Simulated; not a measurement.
An input:

```yaml
crystal:
  lattice:
    - [0.0, 2.4111428816, 2.4111428816]
    - [2.4111428816, 0.0, 2.4111428816]
    - [2.4111428816, 2.4111428816, 0.0]
  atoms:
    - { symbol: Sn, position: [0.0, 0.0, 0.0] }
hamiltonian:
  xc: pbe
  pseudopotentials:
    kind: paw_fr
    paw:
      Sn: "pseudopotentials/Sn.paw"
basis:
  ecutwfc: 420
  fft_grid_basis: typed
kpoints:
  mp_grid: { grid: [11, 11, 11], shift: [0, 0, 0] }
magnetization:
  noncollinear: true
  spin_orbit: true
scf:
  occupations: { method: fermi_dirac, width: 0.1 }
```

and its output:

```
Engine: dft, x86_64-unknown-linux-gnu
Pseudopotentials: kind: paw_fr
Pseudopotential: Sn, paw_fr, valence charge 14, recommended cutoff 420 eV (normal) 
Functional definition: PBE
  parameter kappa = 0.804
  parameter beta = 0.06672455060314922
  exchange = pbe_x(kappa = kappa, mu = beta*pi^2/3)
  correlation = pbe_c(beta = beta)
non-collinear run that drives no moment, with spin-orbit: no starting moment large enough to seed its density (crystal.atoms[].spin), no starting occupations that ask for one, no magnetisation constraint and no magnetic field, so the semilocal B_xc is pinned to zero
Crystal: 1 atoms, lattice volume = 28.035 Å³
Basis set: ecut = 420 eV, 537 PW (Γ)
Bands: 22, of which v1, the nominal top of the filled ones, is band 14 counted from 1 (13 counted from 0)
Symmetry: 48 space group operations + 48 with time reversal
Magnetic group: BNS 225.117 (UNI 1619), of the structure as read, at distance tolerance 3.0e-5 Å
k-points: 56 of 1331
Projection manifold: j_resolved (fully-relativistic pseudo-atomic orbitals)
Non-local potential: Sn, projectors of the file, l = 0: 2, l = 1: 4, l = 2: 4, l = 3: 4
PAW form: soft (Blöchl's): semilocal exchange-correlation on the pseudo side does not see the compensation charge
PAW one-centre angular grid: Sn, 590 points (default); XC on 64 Gauss nodes
Initial density: superposition of atomic densities (chi_scale 0.1, normalization cell)
Initial wavefunctions: pseudopotential atomic-orbital guess
Functional: x = pbe(κ = 0.804, μ = 0.2195149727645171), c = pbe(β = 0.06672455060314922)
SCF iter   1: F=—  HF=-6026.320416 eV  |F-HF|=—  |Δ(HF+E_count)|=         —  Δρ=8.46e-3  dr2=2.58e-2  dr2_m=0.00e0 (ungated)  ethr=3.10e-3  |M|=0.00e0 ∫|m|=0.00e0 μB  |m|>n=0.0e0 m-floor=0.0e0 τ_xc=0.0e0  β_m=0.30  ⟨swp⟩=9.2  Hψ=4102  notcnv=0  defer=10
SCF iter   2: F=—  HF=-6026.316718 eV  |F-HF|=—  |Δ(HF+E_count)|=   3.70e-3  Δρ=7.21e-3  dr2=2.02e-2  dr2_m=0.00e0 (ungated)  ethr=1.85e-4  |M|=0.00e0 ∫|m|=0.00e0 μB  |m|>n=0.0e0 m-floor=0.0e0 τ_xc=0.0e0  β_m=0.39  ⟨swp⟩=1.1  Hψ=846  notcnv=0  defer=16
SCF iter   3: F=—  HF=-6026.311592 eV  |F-HF|=—  |Δ(HF+E_count)|=   5.13e-3  Δρ=4.22e-3  dr2=2.47e-3  dr2_m=0.00e0 (ungated)  ethr=1.45e-4  |M|=0.00e0 ∫|m|=0.00e0 μB  |m|>n=0.0e0 m-floor=0.0e0 τ_xc=0.0e0  β_m=0.47  ⟨swp⟩=2.0  Hψ=1104  notcnv=0  defer=16
SCF iter   4: F=—  HF=-6026.311683 eV  |F-HF|=—  |Δ(HF+E_count)|=   9.08e-5  Δρ=2.58e-3  dr2=1.32e-3  dr2_m=0.00e0 (ungated)  ethr=1.76e-5  |M|=0.00e0 ∫|m|=0.00e0 μB  |m|>n=0.0e0 m-floor=0.0e0 τ_xc=0.0e0  β_m=0.74  ⟨swp⟩=1.0  Hψ=552  notcnv=0  defer=16
SCF iter   5: F=—  HF=-6026.310793 eV  |F-HF|=—  |Δ(HF+E_count)|=   8.89e-4  Δρ=9.00e-4  dr2=2.01e-4  dr2_m=0.00e0 (ungated)  ethr=9.44e-6  |M|=0.00e0 ∫|m|=0.00e0 μB  |m|>n=0.0e0 m-floor=0.0e0 τ_xc=0.0e0  β_m=0.86  ⟨swp⟩=2.0  Hψ=940  notcnv=0  defer=16
SCF iter   6: F=—  HF=-6026.310695 eV  |F-HF|=—  |Δ(HF+E_count)|=   9.80e-5  Δρ=3.34e-4  dr2=2.93e-5  dr2_m=0.00e0 (ungated)  ethr=1.44e-6  |M|=0.00e0 ∫|m|=0.00e0 μB  |m|>n=0.0e0 m-floor=0.0e0 τ_xc=0.0e0  β_m=0.93  ⟨swp⟩=2.6  Hψ=975  notcnv=0  defer=16
SCF iter   7: F=—  HF=-6026.310679 eV  |F-HF|=—  |Δ(HF+E_count)|=   1.63e-5  Δρ=6.22e-5  dr2=9.09e-7  dr2_m=0.00e0 (ungated)  ethr=2.09e-7  |M|=0.00e0 ∫|m|=0.00e0 μB  |m|>n=0.0e0 m-floor=0.0e0 τ_xc=0.0e0  β_m=0.96  ⟨swp⟩=2.0  Hψ=915  notcnv=0  defer=18
SCF iter   8: F=-6026.310678 eV  HF=-6026.310678 eV  |F-HF|=2.38e-9  |Δ(HF+E_count)|=   4.65e-7  Δρ=3.72e-6  dr2=2.38e-9  dr2_m=0.00e0 (ungated)  ethr=7.14e-10  |M|=0.00e0 ∫|m|=0.00e0 μB  |m|>n=0.0e0 m-floor=0.0e0 τ_xc=0.0e0  ⟨swp⟩=1.3  Hψ=1799  notcnv=0
SCF 1 converged in 8 iterations: F = -6026.310678 eV  dr2 = 2.38e-9
SCF converged after 8 iterations
Magnetization: |M| = 0.0000 μB,  M = (+0.0000, +0.0000, +0.0000) μB
Absolute magnetization: 0.0000 μB (∫|m|)
  site 0: m = (+0.0000, +0.0000, +0.0000) μB, |m| = 0.0000 μB  (R = 1.41 Å)
Free energy (F): -6026.310678 eV
Harris-Foulkes:  -6026.310678 eV  (|F-HF|=2.38e-9)
Internal energy: -6026.295029 eV  (E = F + TS)
E sigma→0 (E₀):  -6026.302854 eV
Entropy (-TS):   -0.015649 eV (-15.649 meV/atom)
Fermi energy:    10.432366 eV
--- Per-component energies (eV) ---
  E_band       = -86.413538
  E_kinetic    = 185.739645
  E_local      = -845.030482  (includes V_loc(G=0)·N_el)
  E_nonlocal   = -32.590643
  E_hartree    = 527.006114
  E_xc         = -383.129083
  E_vxc        = -96.303033  (∫ρ·V_xc dr)
  E_paw        = -4136.603591  (= ΣΔE_a)
  E_vpaw       = -352.243276  (= ΣTr[D̂ρ^β])
  E_aug_tail   = -0.000000  (compensation charges beyond the density's cutoff)
  E_ewald      = -1341.686989
  E_smearing   = -0.015649  (= −TS)
  E_closure    = -0.000000  (closes the sum)
  Σ components = -6026.310678   (vs F -6026.310678, Δ=0.00e0)
```

Timing: the run behind this needed 7.8 s of wall time on one thread (processor not recorded). The program was a development build.
